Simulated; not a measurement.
# Relaxation of CuF2, rutile type

The start is CuF2, rutile type, a borrowed structure type, volume estimated. Where does it settle when we relax cell and atoms, and what is it like there?

Program: an electronic-structure code. Level of theory: DFT, r2SCAN, with U_eff = 5.17 eV on Cu d, collinear spin, plane waves, PAW. These are calculated values, not measurements.

## Step 1: The cell

Symmetry: P4_2/mnm, No. 136, tetragonal system. The conventional cell has a = 4.800 Å, b = 4.800 Å, c = 3.155 Å, α = 90.00°, β = 90.00°, γ = 90.00°. Around Cu (site symmetry mmm) lie 6 F at 2.06 Å. F (site symmetry m2m) has 3 Cu at 2.06 Å as nearest neighbours.

Its coordinates follow in the input file.

It starts from an earlier solution of the starting cell (checkpoint.read).

## Step 2: Relaxing

File input.yaml:

```yaml
crystal:
  lattice:
    - [4.80028738, 0.0, 0.0]
    - [0.0, 4.80028738, 0.0]
    - [0.0, 0.0, 3.15547696]
  atoms:
    - { symbol: Cu, position: [0.0, 0.0, 0.0], spin: 1.0 }
    - { symbol: Cu, position: [0.5, 0.5, 0.5], spin: -1.0 }
    - { symbol: F, position: [0.304, 0.304, 0.0] }
    - { symbol: F, position: [0.696, 0.696, 0.0] }
    - { symbol: F, position: [0.804, 0.196, 0.5] }
    - { symbol: F, position: [0.196, 0.804, 0.5] }
kpoints:
  mp_grid: { grid: [5, 5, 7], shift: [0, 0, 0] }
magnetization:
  spin_polarized: true
scf:
  occupations: { method: gaussian, width: 0.0677 }
  lower_state_search: "off"
hamiltonian:
  pseudopotentials: { kind: paw }
  xc: r2scan
  hubbard:
    projectors: all-electron-ortho-atomic
    sites: [{ species: Cu, l: d, u_eff: 5.17 }]
basis:
  ecutwfc: 500
  fft_grid_basis: typed
relax:
  max_steps: 80
  cell: { p_target: 0.0 }
  f_tol: 0.03
output:
  forces: true
  stress: true
  eigenvalues: true
  bader: true
  populations: true
  elf: true
  write_potential: true
  volumetric_format: npy
  dos:
    e_range: [-12, 8]
    de: 0.05
    projected: { site_lists: { Cu: [Cu], F: [F] } }
checkpoint:
  read: saved_state
```

Run with:

```console
$ dft run input.yaml --threads 2 --pin off --max-ram 4096MiB --backend cpu --events-out ev --progress --plain --runs-dir out
```

Before running it: what results should come out? Wanted: moves; energy gained; largest move; cell; volume; pressure at the end; gap; least direct gap; Bader charges.

The runs gave:

```
                            quantity                                                                      value
                               moves                                                                          5
                       energy gained                                                              77.9 meV/atom
                        largest move                                                                 0.06 Å (F)
space group (0.01 Å), before / after                                                        P4_2/mnm / P4_2/mnm
                                cell  a = 4.527 Å, b = 4.527 Å, c = 3.276 Å, α = 90.00°, β = 90.00°, γ = 90.00°
                              volume                                                     11.19 Å³/atom (-7.7 %)
                 pressure at the end                                                                   0.01 GPa
                          gap (mesh)                                                          3.56 eV, indirect
                    least direct gap                                                                    3.60 eV
                       Bader charges                                                        Cu +1.49, F -0.75 e
                          net moment                                                           0.00 μB per cell
                      largest moment                                                0.86 μB on Cu (Bader basin)
```

In words: The volume shrank by 7.7 %, and the largest move of an atom is 0.06 Å apart from the change of the cell; the energy fell by 77.9 meV per atom. The shape changed more than that tells: the edges moved by -6, -6, +4 %. The run held to 8 symmetry operations, so a lower structure without them is not ruled out. There is a gap of 3.56 eV, with the least direct gap at 3.60 eV; within 0.7 eV of the edges the states project mainly on F p (63 %) and Cu d (36 %) below and Cu d (82 %) and F p (14 %) above. The moments, up to 0.86 μB on Cu, are compensated: the net moment is 0.00 μB per cell against 1.90 μB of absolute spin density. By Bader's partition Cu gives up most (+1.49 e) and F takes most (-0.75 e).

Limits of this run: one start, so the state may not be the lowest.

The run behind this (6 atoms in its input) took 85 s on 2 threads of Intel Xeon 6975P-C (Granite Rapids), with a peak memory of 0.79 GiB. The host was shared, and the program was a development build.
